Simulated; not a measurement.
input.yaml

```yaml
crystal:
  lattice:
    - [7.6251699192, 0.0, 0.0]
    - [-3.8125849596, 6.6035908582, 0.0]
    - [0.0, 0.0, 4.5627453971]
  atoms:
    - { symbol: K, position: [0.0, 0.0, 1.0] }
    - { symbol: K, position: [0.3333333333, 0.6666666667, 0.5] }
    - { symbol: K, position: [0.6666666667, 0.3333333333, 0.5] }
hamiltonian:
  xc: blyp
  pseudopotentials:
    kind: paw
    paw:
      K: "pseudopotentials/K.paw"
basis:
  ecutwfc: 420
  fft_grid_basis: typed
kpoints:
  mp_grid: { grid: [7, 7, 9], shift: [0, 0, 0] }
magnetization:
  spin_polarized: false
scf:
  occupations: { method: fermi_dirac, width: 0.1 }
```

Terminal output

```
Engine: dft, aarch64-unknown-linux-gnu
Pseudopotentials: kind: paw
Pseudopotential: K, paw, valence charge 9, recommended cutoff 420 eV (normal) 
Functional definition: BLYP
  parameter beta = 0.0042
  parameter a = 0.04918
  parameter b = 0.132
  parameter c = 0.2533
  parameter d = 0.349
  exchange = b88_x(beta = beta)
  correlation = lyp_c(a = a, b = b, c = c, d = d)
Crystal: 3 atoms, lattice volume = 229.750 Å³
Basis set: ecut = 420 eV, 4485 PW (Γ), exchange–correlation on 108×108×64 points (8 copies of the dense FFT grid, shifted against one another)
Bands: 18, of which v1, the nominal top of the filled ones, is band 14 counted from 1 (13 counted from 0)
Symmetry: 24 space group operations
Space group: P6/mmm (ITA 191), of the structure as read, at distance tolerance 6.1e-5 Å
k-points: 40 of 441
Non-local potential: K, projectors of the file, l = 0: 3, l = 1: 2, l = 2: 2
PAW form: soft (Blöchl's): semilocal exchange-correlation on the pseudo side does not see the compensation charge
PAW frozen core: K, regenerated for the run's functional, and the local potential with it (the file was generated under x = pbe(κ = 0.804, μ = 0.2195149727645171), c = pbe(β = 0.06672455060314922))
PAW one-centre angular grid: K, 110 points (default); XC on 64 Gauss nodes
Initial density: superposition of atomic densities (neutral atoms: chi_scale 0, normalization atom), corrected by the library's trained network
Initial wavefunctions: pseudopotential atomic-orbital guess
Functional: x = b88, c = lyp
SCF iter   1: F=—  HF=-4630.436138 eV  |F-HF|=—  |Δ(HF+E_count)|=         —  Δρ=2.46e-3  dr2=5.77e-3  ethr=1.77e-3  ⟨swp⟩=6.4  Hψ=4057  notcnv=0
SCF iter   2: F=—  HF=-4630.437168 eV  |F-HF|=—  |Δ(HF+E_count)|=   1.03e-3  Δρ=1.32e-3  dr2=2.31e-3  ethr=2.14e-5  ⟨swp⟩=1.5  Hψ=1063  notcnv=0
SCF iter   3: F=—  HF=-4630.438706 eV  |F-HF|=—  |Δ(HF+E_count)|=   1.54e-3  Δρ=2.17e-4  dr2=3.16e-4  ethr=8.57e-6  ⟨swp⟩=2.0  Hψ=788  notcnv=0
SCF iter   4: F=—  HF=-4630.439223 eV  |F-HF|=—  |Δ(HF+E_count)|=   5.17e-4  Δρ=8.77e-5  dr2=5.63e-5  ethr=1.17e-6  ⟨swp⟩=2.9  Hψ=1171  notcnv=0
SCF iter   5: F=—  HF=-4630.439327 eV  |F-HF|=—  |Δ(HF+E_count)|=   1.04e-4  Δρ=2.90e-5  dr2=5.83e-6  ethr=2.08e-7  ⟨swp⟩=2.3  Hψ=1199  notcnv=0
SCF iter   6: F=—  HF=-4630.439336 eV  |F-HF|=—  |Δ(HF+E_count)|=   8.73e-6  Δρ=1.35e-5  dr2=1.50e-6  ethr=2.16e-8  ⟨swp⟩=2.0  Hψ=840  notcnv=0
SCF iter   7: F=—  HF=-4630.439338 eV  |F-HF|=—  |Δ(HF+E_count)|=   1.96e-6  Δρ=4.91e-6  dr2=2.14e-7  ethr=5.57e-9  ⟨swp⟩=2.0  Hψ=950  notcnv=0
SCF iter   8: F=-4630.439338 eV  HF=-4630.439338 eV  |F-HF|=1.10e-8  |Δ(HF+E_count)|=   2.44e-7  Δρ=2.28e-6  dr2=6.62e-8  ethr=3.70e-10  ⟨swp⟩=2.6  Hψ=1468  notcnv=0
SCF 1 converged in 8 iterations: F = -4630.439338 eV  dr2 = 6.62e-8
SCF converged after 8 iterations
Free energy (F): -4630.439338 eV
Harris-Foulkes:  -4630.439338 eV  (|F-HF|=1.10e-8)
Internal energy: -4630.362910 eV  (E = F + TS)
E sigma→0 (E₀):  -4630.401124 eV
Entropy (-TS):   -0.076429 eV (-25.476 meV/atom)
Fermi energy:    2.027697 eV
--- Per-component energies (eV) ---
  E_band       = -427.055693
  E_kinetic    = 755.934997
  E_local      = -2296.459736  (includes V_loc(G=0)·N_el)
  E_nonlocal   = 40.969037
  E_hartree    = 821.232824
  E_xc         = -396.438421
  E_vxc        = -481.947402  (∫ρ·V_xc dr)
  E_paw        = -2367.551069  (= ΣΔE_a)
  E_vpaw       = -88.017325  (= ΣTr[D̂ρ^β])
  E_aug_tail   = -0.000009  (compensation charges beyond the density's cutoff)
  E_ewald      = -1188.105405
  E_core_change = 0.054872  (= ΣΔE_core)
  E_smearing   = -0.076429  (= −TS)
  E_closure    = 0.000000  (closes the sum)
  Σ components = -4630.439338   (vs F -4630.439338, Δ=0.00e0)
```

Run time: the run behind this (3 atoms in its input) needed 3.3 s of wall time on 2 threads (processor not recorded). The program was a development build.
